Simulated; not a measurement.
# Two states of KCrSe₂

```xyz
4
Lattice="0.0241 3.8390 0.0098 3.3126 -1.8987 -0.0030 -1.0989 1.8935 -7.4004" Properties=species:S:1:pos:R:3 pbc="T T T"
Cr    2.2312    1.9491   -1.3646
Se    0.0390    1.8623   -6.0401
Se    0.0060    1.9226   -0.1212
K     1.1254    3.7747   -3.6874
```

The numbers come from plane-wave PAW DFT: PBE, 420 eV, 5×6×3 (shifted by 0.5, 0.5, 0 steps) k points, cold occupations (width 0.2178 eV). Nothing was relaxed.

State A: no moments (no spin polarisation). State B: Cr1 up (collinear spin).

Which state is lower, and how do they differ?

State B is lower by 423.9 meV an atom at zero smearing; in free energy at this smearing B lies -420.2 meV an atom from A.

| state | free energy (meV/atom) | largest moment in a small sphere (μB) | net moment (μB/cell) | gap on mesh (eV) | pressure (GPa) | largest force (eV/Å) |
| --- | --- | --- | --- | --- | --- | --- |
| A | 420.2 | 0.00 | 0.00 | metal | 3.6 | 3.34 |
| B | 0.0 | 3.43 | 3.69 | metal | 9.0 | 3.06 |

Origin: a cell with a point defect, so it need not be a known compound. Caveats: the k mesh is coarse if the cell is a metal; atoms or cell far from equilibrium; wide smearing; odd electron count without spin polarisation, so a magnetic state may lie lower.

Timing: of two timed runs behind this (inputs of 4 atoms), the shorter took 31 s of wall time and the longer 42 s, on one thread (processor not recorded). The program was a development build.
